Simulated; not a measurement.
# Energy, volume and coordination in Sc₂GaAs₃

The calculation used an electronic-structure code, DFT PBE, scalar-relativistic, plane waves, PAW. Settings: cutoff 420 eV, Γ-centred meshes spaced at most about 0.3 Å⁻¹, and about 0.25 Å⁻¹ or finer for metals (2π included), Gaussian smearing. No spin polarisation.

All energies are static (0 K, no zero-point motion). Rows are sorted by volume; energies count from the lowest form computed. Coordination counts As atoms around Ga and Sc (those within 1.25 times the shortest such distance or 1.15 times the sum of covalent radii, 1.27 where that leaves under three; a plus sign parts nearer from farther groups; a slash parts the counts of unlike sites).

| row | form | source | atoms | coordination | V (Å³/atom) | gap on mesh (eV) | ΔE (meV/atom) |
| --- | --- | --- | --- | --- | --- | --- | --- |
| 1 | Amm2 | invented | 6 | Sc 6+2/8, Ga 4+2 | 18.8 | 0 | 93 |
| 2 | P-3m1 | invented | 6 | Sc 6, Ga 6 | 20.4 | 0 | 43 |
| 3 | C2/m | invented | 12 | Sc 6, Ga 6 | 20.7 | 0 | ? |
| 4 | Immm | invented | 6 | Sc 6, Ga 6 | 20.7 | 0 | 62 |
| 5 | I4/mmm | invented | 6 | Sc 6, Ga 6 | 20.8 | 0 | 0 |
| 6 | P4mm | invented | 6 | Sc 5/6, Ga 5 | 24.1 | 0 | 93 |

The cell of row 3:

```
Sc Ga As
1.0
     3.34011   -5.77726    0.00000
     3.34011    5.77726    0.00000
    -2.22418    0.00000    6.42772
Sc Ga As
4 2 6
Direct
  0.00000 0.00000 0.50000
  0.33623 0.66377 0.50000
  0.66377 0.33623 0.50000
  0.50000 0.50000 0.00000
  0.83179 0.16820 0.00000
  0.16820 0.83179 0.00000
  0.41696 0.07784 0.75265
  0.92217 0.58304 0.24735
  0.58304 0.92217 0.24735
  0.07784 0.41696 0.75265
  0.75825 0.75825 0.75660
  0.24175 0.24175 0.24340
```

**Question.** Estimate the missing energy, and say where the row ranks.

**Answer.** 79 meV/atom, which puts it above row 4 and below row 6. Counting As atoms around Ga and Sc, row 3 and the lowest form (row 5) both have Sc 6, Ga 6.

An observed structure of this formula, if there is one, may be missing.

For metals, differences of a few meV/atom aren't resolved. No dispersion correction is applied, so the spacing and binding between layers, chains or molecules are poorly described (P4mm), and this can change margins and order among such cells. Cells relaxed within their symmetry can be saddle points. Some candidate types were left out of the draw beforehand, so a known form may be missing.
